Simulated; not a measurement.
# A defect in a wire: Ta wire along [111], 2 atoms a period, Mn in place of one Ta, part 2 of 3

What does the defect do to the conductance?

DFT PBE, plane waves, PAW; relaxation of a wire's period (the session's first sound run).

So far. Step 2 (Relaxation of atoms and period): The cell's length comes to 2.736 Å with spin left out.

## 3. Bands of the perfect wire

This step: DFT PBE, plane waves, PAW; channels and complex bands of a perfect wire.

At the relaxed period the Bloch states of the perfect wire are found at each energy: those that move forward count the open channels, and those that decay describe how a disturbance dies away inside the wire itself. An energy step of 0.05 eV is too coarse for the program's thermal average, and saves time.

Input file input.yaml:

```yaml
crystal:
  lattice:
    - [9.148, 0.0, 0.0]
    - [0.0, 8.155, 0.0]
    - [0.0, 0.0, 2.7355995073]
  atoms:
    - { symbol: Ta, position: [0.410594908, 0.419162522, 0.083468346] }
    - { symbol: Ta, position: [0.589360767, 0.580884606, 0.583198321] }
kpoints:
  mp_grid: { grid: [1, 1, 30] }
scf:
  occupations: { method: fermi_dirac, width: 0.05 }
hamiltonian:
  xc: pbe
output:
  transmission:
    e_range: [-1.5, 1.5]
    de: 0.05
    kmesh: [1, 1]
    reduced_basis: true
    leads: [[0, 0]]
basis:
  ecutwfc: "340 eV"
```

The run is started by

```console
dft run input.yaml --threads 4 --pin off --max-ram 16384MiB --backend cpu --events-out ev --progress --plain --runs-dir out
```

Numbers of over 12 decimals in the logs are rounded to 6 here.

Output:

```text
Warning: basis.ecutwfc = 340 eV is below the records' recommended 420 eV, and the density's cutoff is lower with it unless basis.ecutrho_ratio is high enough to keep the records' density cutoff: compare with a run at a higher cutoff
[...]
Crystal: 2 atoms, lattice volume = 204.081 Å³
Basis set: ecut = 340 eV, 2883 PW (Γ)
Bands: 17, of which v1, the nominal top of the filled ones, is band 13 counted from 1 (12 counted from 0)
Symmetry: 2 space group operations
[...]
k-points: 16 of 30
[...]
SCF iter   1: F=—  HF=-19858.114902 eV  |F-HF|=—  |Δ(HF+E_count)|=         —  Δρ=5.17e-3  dr2=3.44e-2  ethr=1.77e-3  ⟨swp⟩=5.6  Hψ=1358  notcnv=0
[...]
SCF iter   7: F=-19858.128060 eV  HF=-19858.128060 eV  |F-HF|=9.82e-10  |Δ(HF+E_count)|=   1.15e-7  Δρ=1.76e-6  dr2=1.31e-8  ethr=3.85e-10  ⟨swp⟩=4.6  Hψ=878  notcnv=0
SCF 1 converged in 7 iterations: F = -19858.128060 eV  dr2 = 1.31e-8
[...]
transmission: 4 of 24 steps passed
transmission: 8 of 24 steps passed
[...]
transmission: 24 of 24 steps passed
SCF converged after 7 iterations
Free energy (F): -19858.128060 eV
[...]
Internal energy: -19858.118611 eV  (E = F + TS)
E sigma→0 (E₀):  -19858.123336 eV
Entropy (-TS):   -0.009449 eV (-4.724 meV/atom)
Fermi energy:    0.300803 eV
[...]
--- Band table (eV; the first three rows and the last of 16) ---
  k-point 0: bands = [... 9 lower, -3.8833, -1.2948, -0.8247, -0.1917, 0.7771, 1.1755, 1.5506, 1.5513]
  k-point 1: bands = [... 9 lower, -3.8245, -1.2877, -0.8030, -0.2251, 0.8025, 1.1563, 1.4238, 1.5537]
  k-point 2: bands = [... 9 lower, -3.6493, -1.2674, -0.7385, -0.3274, 0.8789, 1.0946, 1.2971, 1.5306]
  k-point 15: bands = [... 9 lower, -2.2891, -1.6513, -1.6508, 1.5312, 1.5327, 2.3821, 2.3839, 2.6722]
--- Transmission ---
  basis      : 531 plane waves across, 4 finite elements along
  points     : 1, standing for a mesh of 1 x 1
  energies   : 61 from -1.500000 to 1.500000 eV about the Fermi level, 0.050000 eV apart; the leads are filled to 0.000000 eV, and channels, transmission and decay are at 0.000000 eV
  crystal 0  : Ta2, at the sites [0, 0], period 2.7356 Å: whole cells are its period
    offset         : up to 0.0000 Å between an atom of the period and one for which it stands
    channels       : 3.000000e0 a spin
    conductance    : none, the energies end too early or step too widely for 300 K: set another output.transmission.e_range or a lower de, or, where they end at an eighth of basis.ecutwfc, a higher one
```

It took 19 s on 4 threads of Arm Neoverse V1, shared host; peak memory 0.69 GiB.

Numbers from this step:

```yaml
energy_at_zero_smearing: -19858.1233 eV
channels_at_the_energy_nearest_the_fermi_level_one_spin: 3
band_gap: 0 eV
```

The open channels of the lead, one spin by energy, zero at the Fermi level:

```
energy (eV)  open channels of the lead, one spin
      -1.50                                    5
      -1.35                                    3
      -1.20                                    3
      -1.05                                    4
      -0.95                                    4
      -0.80                                    4
      -0.65                                    4
      -0.50                                    4
      -0.35                                    3
      -0.20                                    3
      -0.05                                    3
       0.00                                    3
       0.05                                    3
       0.20                                    3
       0.35                                    3
       0.50                                    4
       0.65                                    4
       0.80                                    6
       0.95                                    7
       1.05                                    7
       1.20                                    7
       1.35                                    5
       1.50                                    6
```

The slowest values at each energy, most degenerate partners merged, listed up to 1.5 1/Å. Table of Im kz of the slowest decaying states by energy, zero at the Fermi level:

```
energy (eV)  decay 1 (Å⁻¹)  decay 2 (Å⁻¹)  decay 3 (Å⁻¹)  decay 4 (Å⁻¹)
      -1.50          0.163          0.313          0.716          0.782
      -1.40          0.157          0.167          0.269          0.696
      -1.25          0.169          0.182          0.252          0.665
      -1.15         0.0811          0.168          0.285          0.644
      -1.00          0.163          0.318          0.611          0.675
      -0.90          0.157          0.332          0.588          0.650
      -0.80          0.149          0.342          0.565          0.624
      -0.65          0.131          0.352          0.528          0.582
      -0.55          0.114          0.355          0.502          0.551
      -0.40         0.0679          0.131          0.356          0.462
      -0.30          0.196          0.355          0.433          0.451
      -0.20         0.0703          0.268          0.351          0.385
      -0.05          0.107          0.322          0.343          0.354
       0.00          0.113          0.319          0.336          0.339
       0.05          0.117          0.315          0.317          0.335
       0.20          0.121          0.254          0.300          0.320
       0.30          0.117          0.202          0.286          0.307
       0.40          0.108          0.133          0.269          0.292
       0.55         0.0832          0.236          0.262          0.637
       0.65         0.0494          0.207          0.237          0.607
       0.80          0.147          0.184          0.556          0.670
       0.90         0.0722         0.0903          0.126          0.514
       1.00          0.219          0.456          0.609          0.800
       1.15         0.0380          0.358          0.551          0.777
       1.25         6.0e-4         0.0505          0.365          0.496
       1.40         0.0231         0.0464          0.369          0.369
       1.50         0.0263          0.368          0.393          0.723
```

At the computed energy nearest the Fermi level there are 3 channels a spin.

## 4. Relaxation of the scattering region

This step: DFT PBE, plane waves, PAW; relaxation of a junction in a wire, ends held.

System of this step: Ta wire along [111], 2 atoms a period, Mn in place of one Ta. The cell holds 18 atoms: 17 Ta and 1 Mn. Its edges and angles: a = 9.148 Å, b = 8.155 Å, c = 24.620 Å, α = 90.0°, β = 90.0°, γ = 90.0°. Regions: held atoms, 12 atoms (12 Ta); free atoms, 6 atoms (5 Ta and 1 Mn). Vacuum lies along a and b. The structure's axis is c.

6 atoms at the defect are free to relax, while 12 stay where the perfect wire has them, so that the ends still repeat as a lead. The cutoff is set under the files' recommended one to save time.

Input file input.yaml:

```yaml
crystal:
  lattice:
    - [9.148, 0.0, 0.0]
    - [0.0, 8.155, 0.0]
    - [0.0, 0.0, 24.6203955657]
  atoms:
    - { symbol: Ta, position: [0.410594908, 0.419162522, 0.009274261] }
    - { symbol: Ta, position: [0.589360767, 0.580884606, 0.064799813] }
    - { symbol: Ta, position: [0.410594908, 0.419162522, 0.120385372] }
    - { symbol: Ta, position: [0.589360767, 0.580884606, 0.175910925] }
    - { symbol: Ta, position: [0.410594908, 0.419162522, 0.231496483] }
    - { symbol: Ta, position: [0.589360767, 0.580884606, 0.287022036] }
    - { symbol: Ta, position: [0.410594908, 0.419162522, 0.342607594] }
    - { symbol: Ta, position: [0.589360767, 0.580884606, 0.398133147] }
    - { symbol: Mn, position: [0.410594908, 0.419162522, 0.453718705], spin: 4.0 }
    - { symbol: Ta, position: [0.589360767, 0.580884606, 0.509244258] }
    - { symbol: Ta, position: [0.410594908, 0.419162522, 0.564829816] }
    - { symbol: Ta, position: [0.589360767, 0.580884606, 0.620355369] }
    - { symbol: Ta, position: [0.410594908, 0.419162522, 0.675940927] }
    - { symbol: Ta, position: [0.589360767, 0.580884606, 0.73146648] }
    - { symbol: Ta, position: [0.410594908, 0.419162522, 0.787052038] }
    - { symbol: Ta, position: [0.589360767, 0.580884606, 0.842577591] }
    - { symbol: Ta, position: [0.410594908, 0.419162522, 0.89816315] }
    - { symbol: Ta, position: [0.589360767, 0.580884606, 0.953688702] }
magnetization:
  spin_polarized: true
kpoints:
  mp_grid: { grid: [1, 1, 1] }
scf:
  occupations: { method: fermi_dirac, width: 0.1 }
hamiltonian:
  xc: pbe
relax:
  constraints: [{ sites: [0, 1, 2, 3, 4, 5, 12, 13, 14, 15, 16, 17] }]
  f_tol: 0.07
  max_steps: 30
basis:
  ecutwfc: "340 eV"
```

Output:

```text
[...]
Crystal: 18 atoms, lattice volume = 1836.729 Å³
Basis set: ecut = 340 eV, 26133 PW (Γ), exchange–correlation on 120×100×300 points (8 copies of the dense FFT grid, shifted against one another)
Bands: 144, of which v1, the nominal top of the filled ones, is band 118 counted from 1 (117 counted from 0)
Symmetry: 1 space group operations
[...]
k-points: 1
[...]
Starting moments: Σ|m| = 4 μB on 1 of 18 sites
[...]
SCF iter   1: F=—  HF=-172712.254345 eV  |F-HF|=—  |Δ(HF+E_count)|=         —  Δρ=1.95e-2 (↑1.95e-2 ↓1.94e-2)  dr2=9.95e1  dr2_m=4.44e-2  M=3.559 μB ∫|m|=4.848 μB  β_m=0.30  ethr=3.10e-3  ⟨swp⟩=8.5  Hψ=1171  notcnv=0
[...]
spin=Collinear: LDOS preconditioning applied to the charge; magnetization (m = ρ↑ − ρ↓) channel mixes plain (no charge-response kernel on spin).
SCF iter   2: F=—  HF=-172695.295193 eV  |F-HF|=—  |Δ(HF+E_count)|=    1.70e1  Δρ=1.08e-2 (↑1.06e-2 ↓1.08e-2)  dr2=2.72e1  dr2_m=4.26e-2  M=3.208 μB ∫|m|=5.039 μB  β_m=0.43  ethr=3.10e-3  ⟨swp⟩=4.5  Hψ=643  notcnv=0
[...]
SCF iter  11: F=-172690.176004 eV  HF=-172690.176012 eV  |F-HF|=7.70e-6  |Δ(HF+E_count)|=   5.92e-5  Δρ=1.45e-5 (↑1.19e-5 ↓1.45e-5)  dr2=1.24e-5  dr2_m=1.91e-6  M=2.267 μB ∫|m|=6.065 μB  ethr=1.88e-8  ⟨swp⟩=2.0  Hψ=1209  notcnv=0
SCF 1 converged in 11 iterations: F = -172690.176004 eV  dr2 = 1.24e-5
[...]
relax step   1: F+E_penalty+E_count = -172690.17600425 eV  Δ(F+E_penalty+E_count) = +0.000e0 eV  max|allowed force component| = 3.783e-1 eV/Å  Δτ_max = 0.0000 Å  (11 SCF iters, dr2 threshold 1.00e-4 eV, accepted)
[...]
Starting moments: Σ|m| = 4 μB on 1 of 18 sites; this step starts from the density that it was given
[...]
SCF iter   2: F=—  HF=-172690.191391 eV  |F-HF|=—  |Δ(HF+E_count)|=   6.99e-2  Δρ=1.83e-3 (↑1.58e-3 ↓1.83e-3)  dr2=2.61e-1  dr2_m=2.57e-2  M=2.284 μB ∫|m|=5.948 μB  β_m=0.44  ethr=5.43e-4  ⟨swp⟩=1.0  Hψ=288  notcnv=0
[...]
spin=Collinear: Resta preconditioning applied to the charge; magnetization (m = ρ↑ − ρ↓) channel mixes plain (no charge-response kernel on spin).
SCF iter   3: F=—  HF=-172690.193535 eV  |F-HF|=—  |Δ(HF+E_count)|=   2.14e-3  Δρ=7.75e-4 (↑7.75e-4 ↓6.93e-4)  dr2=7.80e-2  dr2_m=3.91e-3  M=2.257 μB ∫|m|=5.984 μB  β_m=0.42  ethr=1.10e-4  ⟨swp⟩=2.0  Hψ=400  notcnv=0
[...]
SCF iter  12: F=-172690.197262 eV  HF=-172690.197264 eV  |F-HF|=1.97e-6  |Δ(HF+E_count)|=   6.21e-6  Δρ=6.72e-6 (↑6.72e-6 ↓6.72e-6)  dr2=6.38e-6  dr2_m=1.16e-7  M=2.264 μB ∫|m|=5.969 μB  ethr=3.14e-9  ⟨swp⟩=3.5  Hψ=1206  notcnv=0
SCF 2 converged in 12 iterations: F = -172690.197262 eV  dr2 = 6.38e-6
relax step   2: F+E_penalty+E_count = -172690.19726197 eV  Δ(F+E_penalty+E_count) = -2.126e-2 eV  max|allowed force component| = 3.652e-1 eV/Å  Δτ_max = 0.1257 Å  (12 SCF iters, dr2 threshold 8.94e-6 eV, accepted)
SCF iter   1: F=—  HF=-172690.209919 eV  |F-HF|=—  |Δ(HF+E_count)|=         —  Δρ=5.43e-4 (↑5.25e-4 ↓5.43e-4)  dr2=4.81e-2  dr2_m=1.73e-3  M=2.269 μB ∫|m|=6.005 μB  β_m=0.65  ethr=3.26e-4  ⟨swp⟩=3.5  Hψ=502  notcnv=0
[...]
SCF iter   7: F=-172690.212274 eV  HF=-172690.212275 eV  |F-HF|=8.32e-7  |Δ(HF+E_count)|=   3.84e-7  Δρ=7.21e-6 (↑4.75e-6 ↓7.21e-6)  dr2=1.71e-6  dr2_m=4.49e-7  M=2.262 μB ∫|m|=6.044 μB  ethr=3.53e-9  ⟨swp⟩=3.5  Hψ=894  notcnv=0
SCF 3 converged in 7 iterations: F = -172690.212274 eV  dr2 = 1.71e-6
relax step   3: F+E_penalty+E_count = -172690.21227419 eV  Δ(F+E_penalty+E_count) = -1.501e-2 eV  max|allowed force component| = 5.140e-2 eV/Å  Δτ_max = 0.0323 Å  (7 SCF iters, dr2 threshold 8.34e-6 eV, accepted)
[...]
SCF iter   5: F=-172690.212277 eV  HF=-172690.212277 eV  |F-HF|=2.00e-8  |Δ(HF+E_count)|=   5.03e-8  Δρ=9.31e-7 (↑5.79e-7 ↓9.31e-7)  dr2=3.60e-8  dr2_m=7.94e-9  M=2.262 μB ∫|m|=6.048 μB  ethr=4.24e-11  ⟨swp⟩=5.0  Hψ=832  notcnv=0
SCF 4 converged in 5 iterations: F = -172690.212277 eV  dr2 = 3.60e-8
relax step   4: F+E_penalty+E_count = -172690.21227672 eV  Δ(F+E_penalty+E_count) = -2.525e-6 eV  max|allowed force component| = 5.181e-2 eV/Å  Δτ_max = 0.0000 Å  (5 SCF iters, accepted)
SCF converged after 5 iterations
Magnetization: 2.2618 μB (119.1309 up, 116.8691 down)
Absolute magnetization: 6.0606 μB (∫|ρ↑−ρ↓|, with the PAW one-centre terms)
[...]
Per-site moments (μB) at R_I (Å): [(-0.010779, 1.033934), (-0.015511, 1.033934), (0.013960, 1.033934), (-0.060539, 1.033934), (-0.0086795, 1.033934), (0.060995, 1.033934), (-0.018364, 1.012257), (-0.261954, 1.012257), (3.168045, 1.028493), (-0.266331, 1.016015), (-0.019705, 1.016015), (0.063331, 1.037063), (-0.013350, 1.033934), (-0.062975, 1.033934), (0.014947, 1.033934), (-0.015134, 1.033934), (-0.012212, 1.033934), (-0.00668712, 1.033934)]
Free energy (F): -172690.212277 eV
[...]
Internal energy: -172689.807499 eV  (E = F + TS)
E sigma→0 (E₀):  -172690.009888 eV
Entropy (-TS):   -0.404778 eV (-22.488 meV/atom)
Fermi energy:    0.291201 eV
[...]
--- Forces (eV/Å), atoms counted from 1 ---
  atom   1  Ta    -0.00068823    -0.00570915    -0.01178479
  atom   2  Ta    -0.00468195     0.00008622    -0.02649535
  atom   3  Ta     0.04613458     0.03498521     0.00888103
  atom   4  Ta     0.03709298     0.02883920    -0.12564462
  atom   5  Ta    -0.10631012    -0.08670208     0.34935967
  atom   6  Ta     0.00340632     0.00889620     0.29401464
  atom   7  Ta    -0.00424603    -0.00607850    -0.04451775
  atom   8  Ta     0.01130581     0.00755606    -0.05181033
  atom   9  Mn     0.00117194     0.00297096     0.01495078
  atom  10  Ta     0.00274977     0.00234642     0.01035312
  atom  11  Ta    -0.03186787    -0.02950331     0.04029734
  atom  12  Ta     0.01503749     0.01513922    -0.01187352
  atom  13  Ta    -0.04127669    -0.03253868    -0.43685082
  atom  14  Ta     0.00740053     0.00634286    -0.00394883
  atom  15  Ta     0.04483983     0.03360712    -0.01835881
  atom  16  Ta     0.00319656     0.00667278     0.00070083
  atom  17  Ta    -0.00227048    -0.00817477     0.01631706
  atom  18  Ta     0.01938223     0.02158185    -0.00360402
  max |Σ_I F_I| component: 3.77e-4 eV/Å
--- Relaxed structure (4 steps of the walk, 4 accepted, 0 SCFs on fresh bases) ---
  F+E_penalty+E_count = -172690.21227672 eV   max|allowed force component| = 5.181e-2 eV/Å
  atoms:
    - { symbol: Ta, position: [0.410594908, 0.419162522, 0.009274261] }
    - { symbol: Ta, position: [0.589360767, 0.580884606, 0.064799813] }
    - { symbol: Ta, position: [0.410594908, 0.419162522, 0.120385372] }
    - { symbol: Ta, position: [0.589360767, 0.580884606, 0.175910925] }
    - { symbol: Ta, position: [0.410594908, 0.419162522, 0.231496483] }
    - { symbol: Ta, position: [0.589360767, 0.580884606, 0.287022036] }
    - { symbol: Ta, position: [0.407629, 0.415762, 0.342485] }
    - { symbol: Ta, position: [0.581194, 0.573106, 0.397796] }
    - { symbol: Mn, position: [0.402658, 0.411998, 0.453270] }
    - { symbol: Ta, position: [0.580104, 0.572389, 0.508824] }
    - { symbol: Ta, position: [0.405854, 0.414392, 0.564301] }
    - { symbol: Ta, position: [0.587571, 0.579927, 0.618777] }
    - { symbol: Ta, position: [0.410594908, 0.419162522, 0.675940927] }
    - { symbol: Ta, position: [0.589360767, 0.580884606, 0.73146648] }
    - { symbol: Ta, position: [0.410594908, 0.419162522, 0.787052038] }
    - { symbol: Ta, position: [0.589360767, 0.580884606, 0.842577591] }
    - { symbol: Ta, position: [0.410594908, 0.419162522, 0.89816315] }
    - { symbol: Ta, position: [0.589360767, 0.580884606, 0.953688702] }
```

The job ended after 37 s (4 threads; peak memory 1.5 GiB; 2.4 min of CPU time).

The steps of the relaxation:

```
step  energy less that of the first step (eV)  largest force component (eV/Å)
   1                                   0.0000                          0.3783
   2                                  -0.0213                          0.3652
   3                                  -0.0363                          0.0514
   4                                  -0.0363                          0.0518
```

The atoms that moved most (Å):

```
atom      dx      dy      dz  length
Ta10  -0.085  -0.069  -0.010   0.110
 Ta8  -0.075  -0.063  -0.008   0.098
 Mn9  -0.073  -0.058  -0.011   0.094
Ta11  -0.043  -0.039  -0.013   0.060
Ta12  -0.016  -0.008  -0.039   0.043
 Ta7  -0.027  -0.028  -0.003   0.039
```

This step gave:

- energy at zero smearing: -172690.0099 eV
- total moment: 2.262 μB
- absolute moment: 6.061 μB

Site moment by atom:

```
atom  site moment (μB)
 Ta1             -0.01
 Ta2             -0.02
 Ta3              0.01
 Ta4             -0.06
 Ta5             -0.01
 Ta6              0.06
 Ta7             -0.02
 Ta8             -0.26
 Mn9              3.17
Ta10             -0.27
Ta11             -0.02
Ta12              0.06
Ta13             -0.01
Ta14             -0.06
Ta15              0.01
Ta16             -0.02
Ta17             -0.01
Ta18             -0.01
```

The largest force component on a free atom ends at 0.052 eV/Å, under the limit of 0.07. Mn ends nearest to Ta at 2.49 Å, Ta at 2.50 Å, Ta at 2.73 Å and Ta at 2.73 Å; its sphere holds +3.17 μB.

[end of part 2 of 3]

[Logs are printed without paths, hosts, clocks, repeated set-up lines and the standing remarks that a program may print on its own settings, such as how far it seeks lower states.]

[Hosts, paths, dates, database ids (printed as entryN), source tags and the programs' standing remarks are cut or masked in the printed files.]
